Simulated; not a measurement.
## Al3SbN2 (ordering on zincblende): the band gap by level of theory

All numbers come from a plane-wave code. Simulation only: non-magnetic, and no claim that this is the phase found in nature.

Structure: an ordered 6-atom cell of Al3SbN2 on the zincblende lattice (I-4m2), at its r2SCAN minimum. Space group I-4m2 (No. 119), tetragonal; conventional cell a = 3.105 Å, c = 19.392 Å, 15.58 Å³ an atom. N is surrounded by 4 Al at 1.89–1.90 Å; Al is surrounded by 4 N at 1.89 Å; Al is surrounded by 2 N at 1.90 Å and 2 Sb at 3.09 Å; Sb is surrounded by 4 Al at 3.09 Å and 4 Sb at 3.10 Å.

```cif
data_structure
_symmetry_space_group_name_H-M 'I-4m2'
_symmetry_Int_Tables_number 119
_cell_length_a 3.1049
_cell_length_b 3.1049
_cell_length_c 19.3919
_cell_angle_alpha 90.000
_cell_angle_beta 90.000
_cell_angle_gamma 90.000
_cell_volume 186.94
loop_
_atom_site_label
_atom_site_type_symbol
_atom_site_symmetry_multiplicity
_atom_site_Wyckoff_symbol
_atom_site_fract_x
_atom_site_fract_y
_atom_site_fract_z
_atom_site_occupancy
N1 N 4 e 0.00000 0.00000 0.19428 1
Al1 Al 2 c 0.00000 0.50000 0.25000 1
Al2 Al 4 f 0.50000 0.00000 0.36219 1
Sb1 Sb 2 b 0.50000 0.50000 0.00000 1
```

Relaxed lattice by functional, symmetry kept:
```json
{"functional": "PBE", "k mesh": "10×10×10", "a (Å)": "3.126", "c (Å)": "19.493", "volume (Å³/atom)": "15.88"}
{"functional": "r2SCAN", "k mesh": "10×10×10", "a (Å)": "3.105", "c (Å)": "19.392", "volume (Å³/atom)": "15.58"}
```

Band edges at fixed r2SCAN geometry:
```tsv
level	k mesh	gap (eV)	kind	edges	least direct gap (eV)	rough cost
PBE	12×12×12	none (overlap 1.89)	–	–	–	40 core-seconds
PBE+SOC	12×12×12	none (overlap 1.88)	–	–	–	2.8 core-minutes
r2SCAN	12×12×12	none (overlap 2.00)	–	–	–	70 core-seconds
```
All runs use a smearing of 0.02 eV.
Wave cutoffs: 420 eV, 500 eV (r2SCAN).
Points off the special ones are mesh points or PBE's searched band edges, reused at the other levels.
Costs come from shared machines and give only the order; PBE's includes the band path. The runs had 4 threads of AMD EPYC 7R43 64-Core Processor (Zen 3) (shared host).

With r2SCAN the bands overlap by 2.00 eV (counted from 1, band 17 peaks at Γ–X (0.20 of the way from Γ) and band 18 bottoms out at X): no gap. With PBE+SOC the bands overlap by 1.88 eV (counted from 1, band 34 peaks at Γ–X (0.20 of the way from Γ) and band 35 bottoms out at X): no gap.

No level opens a gap, but no hybrid is among them, and semilocal functionals can close a real gap.

Only the levels marked +SOC include spin-orbit coupling.

Overlapping bands make a metal at that level, for which these meshes are coarse; small forces, stresses and energy differences are uncertain.
